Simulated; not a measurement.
A band-structure calculation of HfTiO4 on the sites of polar orthorhombic HfO2 (relaxed group Pc) with a plane-wave code, at the level PBE. The cell was relaxed beforehand with r2SCAN.

```yaml
crystal:
  lattice:
    - [4.8406462639, 0.0, -0.2125960772]
    - [0.0, 5.3276295657, 0.0]
    - [-0.2144066993, 0.0, 4.9983655007]
  atoms:
    - { symbol: Hf, position: [0.2723149709, 0.7231461151, 0.2221105934] }
    - { symbol: Hf, position: [0.2723149709, 0.2768538849, 0.7221105934] }
    - { symbol: Ti, position: [0.7566382002, 0.1885376462, 0.2092998689] }
    - { symbol: Ti, position: [0.7566382002, 0.8114623538, 0.7092998689] }
    - { symbol: O, position: [0.026715297, 0.3889705477, 0.3749390946] }
    - { symbol: O, position: [0.026715297, 0.6110294523, 0.8749390946] }
    - { symbol: O, position: [0.4915577074, 0.0621502111, 0.4599385619] }
    - { symbol: O, position: [0.4915577074, 0.9378497889, 0.9599385619] }
    - { symbol: O, position: [0.4973322583, 0.4206165912, 1.0571431144] }
    - { symbol: O, position: [0.4973322583, 0.5793834088, 0.5571431144] }
    - { symbol: O, position: [0.9554415662, 0.8916770254, 0.4025687668] }
    - { symbol: O, position: [0.9554415662, 0.1083229746, 0.9025687668] }
kpoints:
  mp_grid: { grid: [6, 6, 6] }
  band_path:
    path:
      - [0.0, 0.0, 0.0]
      - [0.0, 0.5, 0.0]
      - [5.566767409765e-18, 0.5, 0.5]
      - [5.566767409765e-18, 0.0, 0.5]
      - [0.0, 0.0, 0.0]
      - [-0.5, 0.0, 0.5]
      - [-0.5, 0.5, 0.5]
      - [0.0, 0.5, 0.0]
      - [-0.5, 0.5, -5.710563740231e-17]
      - [-0.5, 0.0, -5.710563740231e-17]
      - [0.0, 0.0, 0.0]
    npoints: 10
hamiltonian:
  xc: pbe
scf:
  occupations: { method: fermi_dirac, width: 0.02 }
  n_extra_bands: 7
output:
  forces: true
  stress: true
  eigenvalues: true
  write_density: true
  write_potential: true
  elf: true
  volumetric_format: npy
```

In the abridged output below, numbers in square brackets stand for lines, or ends of lines, that were taken out.
```
scf.n_extra_bands = 7 over 62 filled bands (N_el = 124.0): the run solves 69 bands
Functional definition: PBE
Crystal: 12 atoms, lattice volume = 128.661 Å³
Basis set: ecut = 420 eV, 2485 PW (Γ)
Symmetry: 2 space group operations
Space group: Pc (ITA 7)
k-points: 80 of 216 (time reversal used)
SCF converged after 9 iterations
Free energy (F): -41000.463568 eV
[1]
--- Forces (eV/Å), atoms counted from 1 ---
  atom   1  Hf      0.00815      0.08450      0.01324
  atom   2  Hf      0.00815    -0.08450      0.01324
  atom   3  Ti      0.00687    -0.01668      0.00855
  atom   4  Ti      0.00687      0.01668      0.00855
  atom   5  O     -0.00131      0.08540    -0.01980
  atom   6  O     -0.00131    -0.08540    -0.01980
  atom   7  O     -0.03930    -0.01371    -0.03900
  atom   8  O     -0.03930      0.01371    -0.03900
  atom   9  O       0.03996      0.07670      0.02359
  atom  10  O       0.03996    -0.07670      0.02359
  atom  11  O     -0.01440    -0.01652      0.01340
  atom  12  O     -0.01440      0.01652      0.01340
--- Stress (GPa, compression-positive) ---
[2]
--- Band table (eV; the first three rows and the last of 80) ---
[3]
```

The rows of the band table are 0: (0, 0, 0) = Γ, 1: (0, 0, 1/6), 2: (0, 0, 1/3), 79: (-1/2, -1/2, -1/2) = E.

Q: What stood in the gaps? They hold the Fermi energy and the band table, the stress.

A:
```
[1]
Fermi energy:    13.509222 eV
[2]
        5.586111       0.000000       0.054382
        0.000000       5.454984       0.000000
        0.054382       0.000000       5.457904
  P = ⅓ Tr σ = 5.4997 GPa (54.997 kbar)
[3]
  k-point 0: bands = […, 10.8676, 11.5310, 11.5557, 11.8094, 11.8454, 11.9054, 15.3456, 15.4523, 15.6315, 15.6646, …]
  k-point 1: bands = […, 10.7683, 11.2971, 11.4724, 11.7875, 11.8587, 11.8639, 15.3299, 15.4542, 15.6389, 15.6963, …]
  k-point 2: bands = […, 10.9958, 11.0786, 11.4229, 11.7292, 11.7390, 11.8003, 15.3249, 15.3957, 15.7291, 15.8293, …]
  k-point 79: bands = […, 10.7995, 10.7995, 11.1161, 11.1161, 11.4167, 11.4167, 15.1569, 15.1569, 15.6459, 15.6459, …]
```
Only the leading digits can be foreseen; the rest is this run's record.

With PBE the valence top lies at Γ and the conduction bottom at A, 3.25 eV higher; the smallest vertical gap, at Γ, is 3.44 eV. A second conduction valley, at E, lies only 2 meV higher, so their order isn't settled. The mean pressure at these positions is +5.50 GPa, compression counted positive. The largest force is 0.09 eV/Å.

Q: It ran on 1 × NVIDIA H100 80GB HBM3 with 2 threads of AMD EPYC 7R13 Processor (Zen 3), with other jobs on the host. About how long did it take, and what peak of host memory did it reach?

A: About 57 s, with a peak of 1.2 GiB.

The calculation is spin-unpolarised, and the structure need not be a phase that has been made.

Spin-orbit coupling is left out, which matters wherever the heavy atoms make up the band edges.
